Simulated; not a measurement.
# Energy, volume and coordination in La6N

All numbers below come from DFT PBE, scalar-relativistic, plane waves, PAW. All cells share a 420 eV cutoff and Γ-centred k meshes spaced about 0.3 Å⁻¹ or finer (0.25 for metals, 2π included). No spin polarisation.

These are static total energies at zero pressure. Rows are sorted by volume; energies count from the lowest form computed. Coordination counts La atoms around N (those within 1.25 times the shortest such distance or 1.15 times the sum of covalent radii; a plus sign parts nearer from farther groups).

```tsv
row	form	source	atoms	coordination	V (Å³/atom)	gap on mesh (eV)	ΔE (meV/atom)
1	P4/mmm	invented	7	N 2+4	32.1	0	12
2	P-3m1	invented	7	N 6	32.3	0	0
3	P-31c	invented	14	N 6	33.3	0	29
4	P-31m	invented	7	N 6	33.4	0	?
5	R-3	invented	7	N 6	33.4	0	28
```

The cell of row 4:

```
CELL_PARAMETERS angstrom
6.62220 0.00000 0.00000
-3.31110 5.73499 0.00000
0.00000 0.00000 6.14905
ATOMIC_POSITIONS crystal
La 0.31589 0.00000 0.23148
La 0.00000 0.31589 0.23148
La 0.68411 0.68411 0.23148
La 0.00000 0.68411 0.76852
La 0.68411 0.00000 0.76852
La 0.31589 0.31589 0.76852
N 0.00000 0.00000 0.00000
```

Question: How far above the lowest form does the open row lie?

Answer: 32 meV/atom, which puts it level, within the accuracy, with row 3, the highest in the table. Counting La atoms around N, row 4 and the lowest form (row 2) both have N 6.

An observed structure of this formula, if there is one, may be missing.

The k mesh leaves some 4 meV/atom of noise in the energy of each metallic cell. A magnetic state wasn't ruled out in cells without spin, among them P-3m1, P4/mmm, R-3, P-31c, P-31m. Cells relaxed within their symmetry can be saddle points. Some types were kept out of the candidates beforehand, so the set may lack a known form.

Wall times, where recorded: PBE cell relaxation (10 runs, 7 to 14 atoms), 69 s to 15 min each on one thread; PBE phonon run, 26 min on 3 threads. They ran on Intel Xeon at 2.5 GHz (Skylake/Cascade Lake). Launch command of the longest: `dft run input.yaml --threads 3 --pin off --max-ram 7680MiB --backend cpu --events-out ev --progress --plain --runs-dir out`. This isn't a like-for-like benchmark. The hosts were shared, and the program was a development build.
